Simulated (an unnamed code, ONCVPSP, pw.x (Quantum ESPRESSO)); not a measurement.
## What a changed setting does to a pw.x run (bcc Th)

Potential: optimised norm-conserving Vanderbilt (ONCV), ONCVPSP 4.0.1.1 (patched build), PBE; core [Xe] 4f14 5d10, reference 6s2 6p6 6d2 7s2; waves: 6s+7s: rc 2.90 bohr, ncon 4, nbas 9, qcut 3.5 1/bohr, 2 projectors; 6p: rc 2.70 bohr, ncon 4, nbas 8, qcut 5.3 1/bohr, 2 projectors, debl 0.7 Ha; 6d: rc 2.95 bohr, ncon 4, nbas 7, qcut 3.5 1/bohr, 2 projectors, debl 1.5 Ha; f scattering state at 0.15 Ha: rc 2.80 bohr, ncon 3, nbas 8, qcut 4.3 1/bohr, 2 projectors, debl 0.5 Ha; local part: polynomial inside 2.56 bohr (lpopt 5, dvloc0 2 Ha); core correction: polynomial model core, fcfact 0.55. In the p channel the program set the typed energies aside and used -0.857, 0.250 Ha. In the f channel the program set the typed energies aside and used -0.140, 0.360 Ha.

The reference run (k-mesh 12³, cutoffs 50/200 Ry, Fermi–Dirac 0.01 Ry, mixing_beta 0.4, conv_thr 1e-9, no spin) gives -0.95 GPa at 32.879 Å³/atom, where all-electron LAPW gives -0.33 GPa. This run, with its own iteration cap, changes k-mesh points per axis to 2.

```
&control
  calculation='scf', prefix='x', pseudo_dir='./', outdir='./tmp', tstress=.true., disk_io='none'
/
&system
  ibrav=0, nat=1, ntyp=1, ecutwfc=50, ecutrho=200, nbnd=14,
  occupations='smearing', smearing='fd', degauss=0.01
/
&electrons
  conv_thr=1e-09, mixing_beta=0.4, electron_maxstep=60
/
ATOMIC_SPECIES
Th 1.0 Th.UPF
CELL_PARAMETERS angstrom
  -2.01814734 2.01814734 2.01814734
  2.01814734 -2.01814734 2.01814734
  2.01814734 2.01814734 -2.01814734
ATOMIC_POSITIONS crystal
Th 0.0000 0.0000 0.0000
K_POINTS automatic
2 2 2 0 0 0
```

```bash
pw.x < Th.scf.in > Th.scf.out
```

How does the run end?

It converges in 7 iterations; the free energy moves by -2.33 eV/atom and the pressure by -17.31 GPa.

```
Message from routine setup:
     using ibrav=0 with symmetry is DISCOURAGED, use correct ibrav instead
     lattice parameter (alat)  =       6.6056  a.u.
     unit-cell volume          =     221.8785 (a.u.)^3
     number of electrons       =        12.00
     number of Kohn-Sham states=           14
     kinetic-energy cutoff     =      50.0000  Ry
     charge density cutoff     =     200.0000  Ry
     scf convergence threshold =      1.0E-09
     Exchange-correlation= PBE
     number of k points=     3  Fermi-Dirac smearing, width (Ry)=  0.0100
     iteration #  1     ecut=    50.00 Ry     beta= 0.40
     total energy              =     -99.51331498 Ry
     estimated scf accuracy    <       0.01004050 Ry
     iteration #  2     ecut=    50.00 Ry     beta= 0.40
     total energy              =     -99.51298871 Ry
     estimated scf accuracy    <       0.00251436 Ry
     iteration #  3     ecut=    50.00 Ry     beta= 0.40
     total energy              =     -99.51318750 Ry
     estimated scf accuracy    <       0.00013695 Ry
     iteration #  4     ecut=    50.00 Ry     beta= 0.40
     total energy              =     -99.51321915 Ry
     estimated scf accuracy    <       0.00000083 Ry
     iteration #  5     ecut=    50.00 Ry     beta= 0.40
     total energy              =     -99.51321938 Ry
     estimated scf accuracy    <       0.00000016 Ry
     iteration #  6     ecut=    50.00 Ry     beta= 0.40
     total energy              =     -99.51321940 Ry
     estimated scf accuracy    <          2.3E-09 Ry
     iteration #  7     ecut=    50.00 Ry     beta= 0.40
     the Fermi energy is    15.6997 ev
!    total energy              =     -99.51321945 Ry
     estimated scf accuracy    <          1.9E-10 Ry
     smearing contrib. (-TS)   =      -0.00845863 Ry
     The total energy is F=E-TS. E is the sum of the following terms:
     one-electron contribution =       0.99996624 Ry
     hartree contribution      =       6.38414651 Ry
     xc contribution           =     -38.18350472 Ry
     ewald contribution        =     -68.70536886 Ry
     convergence has been achieved in   7 iterations
          total   stress  (Ry/bohr**3)                   (kbar)     P=     -182.60
     Message from routine punch:
     Nothing written, as per user request (disk_io='none')
```

The run took about 1.9 s on one core of a shared host (Neoverse-N1, 64 threads, 124 GiB, load 63).

Quantum ESPRESSO was version 7.5.
